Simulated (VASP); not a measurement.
Input of a VASP 6.6.1 run:

POSCAR

```
CdSe
1.0
    4.3406591141      0.0000000000      0.0000000000
   -2.1703295570      3.7591210620      0.0000000000
    0.0000000000      0.0000000000      7.0753531439
Cd Se
2 2
Direct
    0.3333333333      0.6666666667      0.0044682707
    0.6666666667      0.3333333333      0.5044682707
    0.3333333333      0.6666666667      0.3805317293
    0.6666666667      0.3333333333      0.8805317293
```

INCAR.step1

```
SYSTEM = CdSe
ALGO = Normal
EDIFF = 1E-4
ENCUT = 520
GGA = PE
ISMEAR = 0
LASPH = .TRUE.
LCHARG = .FALSE.
LREAL = .FALSE.
LWAVE = .TRUE.
NBANDS = 26
NELM = 100
PREC = Accurate
SIGMA = 0.05
```

INCAR.step2

```
SYSTEM = CdSe
ALGO = Normal
EDIFF = 1E-6
ENCUT = 520
ISIF = 2
ISMEAR = 0
ISTART = 1
LASPH = .TRUE.
LCHARG = .TRUE.
LELF = .TRUE.
LMIXTAU = .TRUE.
LREAL = .FALSE.
LVHAR = .TRUE.
LWAVE = .FALSE.
METAGGA = R2SCAN
NBANDS = 26
NELM = 100
PREC = Accurate
SIGMA = 0.05
```

File KPOINTS:

```
k-points
0
G
  10 10 6
  0 0 0
```

Potentials or basis: VASP PAW PBE potentials, release 64 (Cd, Se).

Launch:

```bash
$ cat potpaw_PBE.64/Cd/POTCAR potpaw_PBE.64/Se/POTCAR > POTCAR
$ cp INCAR.step1 INCAR
$ mpirun -np 1 vasp_std > vasp.out
$ cp INCAR.step2 INCAR
$ mpirun -np 1 vasp_std > vasp.out
```

Estimate the pressure.

0.2 GPa.

Estimate the band gap on the k mesh.

1.10 eV.

Forces in eV/Å, atoms in the order of the input:
```
Cd   0.000  0.000  0.002
Cd   0.000  0.000  0.002
Se   0.000  0.000 -0.002
Se   0.000  0.000 -0.002
```

Caveat: the PAW data sets were made with another functional, which shifts forces and pressure a little.

**Measured values to compare with.**

A printed reference work, data compilation reports, for a bulk crystal of CdSe at 2 K: band gap 1.841 eV.

Measured gap of CdSe: 1.841 eV (2 K; a printed reference work, data compilation). This calculation gives 1.10 eV (-0.75 eV). Spin-orbit coupling on Cd, Se is left out. The value is that of r2SCAN, without temperature or zero-point motion.

The r2SCAN single point behind this (4 atoms in its input) needed 6.3 min (wall time) on one MPI rank of Intel Xeon 6975P-C (Granite Rapids). The host was shared with other jobs, which can slow a run.
